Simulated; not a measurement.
Relaxing CdHg₃Te₄

Method: DFT PBEsol, scalar-relativistic, plane waves, PAW. Cutoff 420 eV, Γ-centred k mesh, Gaussian smearing, no spin polarisation in the final step.

A relaxed cell is given with its space group left out.

```
CELL_PARAMETERS angstrom
4.37501 0.00000 0.00000
0.00000 4.37501 0.00000
0.00000 0.00000 12.51812
ATOMIC_POSITIONS crystal
Cd 0.00000 0.00000 0.50000
Hg 0.50000 0.50000 0.39003
Hg 0.50000 0.50000 0.60997
Hg 0.00000 0.00000 0.00000
Te 0.00000 0.50000 0.20135
Te 0.50000 0.00000 0.20135
Te 0.00000 0.50000 0.79865
Te 0.50000 0.00000 0.79865
```

The zero of energy is the elements' standard structures at the same level; no fitted shifts are applied.

Question: What space group does it have?

Answer: P4/mmm (No. 123). Conventional cell: a = 4.375 Å, c = 12.518 Å. Cd has 8 Hg at 3.39 Å; around Hg on Wyckoff site h (2 atoms of the primitive cell) lie 1 Hg at 2.75 Å, 4 Te at 3.22 Å and 4 Cd at 3.39 Å; Hg on Wyckoff site a (1 atom of the primitive cell) is coordinated by 8 Te at 3.34 Å; Te has 4 Te at 3.09 Å and 4 Hg at 3.22–3.34 Å.

Question: What is its formation energy per atom?

Answer: 0.17 eV/atom.

Question: Is it a metal?

Answer: Yes, bands cross the Fermi level on the 10×10×4 mesh.

The final run used a 10×10×4 mesh on its 8-atom cell and 0.10 eV smearing. The k mesh leaves about 4 meV/atom of noise in metals. Spin–orbit coupling is left out. The cell came from a trial start, so CdHg₃Te₄ may not exist in this structure.

Cost: 3 runs of about 28 core-minutes in all, on Arm Neoverse N1 (shared hosts).